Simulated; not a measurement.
All numbers below come from DFT PBE, scalar-relativistic, plane waves, PAW. All cells share a 420 eV cutoff and Γ-centred k meshes spaced at most about 0.3 Å⁻¹ (about 0.25 or finer for metals, 2π included). No spin polarisation.

These are static total energies at zero pressure.

Compare these two cells of SbO4, each relaxed at this level.

A. Space group C2/c (No. 15), monoclinic, a = 9.028 Å, b = 5.008 Å, c = 5.922 Å, β = 100.9°. Sb has 4 O at 1.98–2.01 Å, 2 O at 2.30 Å and 2 Sb at 3.03 Å; O on its first site has 1 O at 1.31 Å and 1 Sb at 2.30 Å; O on its second site is surrounded by 2 Sb at 1.98–2.01 Å.

B. Space group C2/m (No. 12), monoclinic, a = 5.495 Å, b = 5.459 Å, c = 4.979 Å, β = 100.7°. Sb is surrounded by 4 O at 1.94 Å and 2 O at 2.16 Å; around O on a site of symmetry -1 lie 2 Sb at 1.94 Å; O on a site of symmetry m is surrounded by 1 O at 1.34 Å and 1 Sb at 2.16 Å.

Question: Which is lower in energy, and by how much?

Answer: B is lower, by 35 meV/atom. A has space group C2/c (No. 15), 13.1 Å³/atom and no gap on its mesh; B has space group C2/m (No. 12), 14.7 Å³/atom and no gap. A holds Sb–Sb chains (shortest 3.03 Å) and O–O pairs (shortest 1.31 Å, as in superoxide); B holds O–O pairs (shortest 1.34 Å, as in superoxide). The lower one is the more open, so pressure narrows the difference. Both come from invented guesses. The lowest form computed isn't among them: it has space group Pnnm (No. 58), 15.9 Å³/atom and lies 50 meV/atom below the best shown.

These runs have no spin–orbit coupling, which can matter for Sb. In C2/m an odd number of electrons in the primitive cell allows no gap without spin; a larger cell or a magnetic state could open one. A magnetic state wasn't ruled out in cells without spin, among them C2/m. Cells relaxed within their symmetry can be saddle points. Some types were kept out of the candidates beforehand, so the set may lack a known form.

The O–O distances fit a charge count of pentavalent antimony with two oxide ions and one superoxide ion per formula unit. Antimony then has no 5s electrons left for Sb–Sb bonding, so the 3.03 Å contact in A is better read as two cations held close by shared oxygen than as a bonded chain.

This suggests why the denser cell loses. In B the inversion centre on the bridging oxide makes Sb–O–Sb linear, which keeps the highly charged cations apart, whereas the short contact in A requires bent bridges and costs electrostatic repulsion. B also has the shorter Sb–O contacts, both to oxide and to superoxide.

The missing gaps probably reflect the partly filled π* shell of superoxide, which forms a metallic band when its odd electron can't spin-polarise, and aren't evidence of metallic antimony. The energy order doesn't show that either cell would resist losing oxygen to form a known antimony oxide.
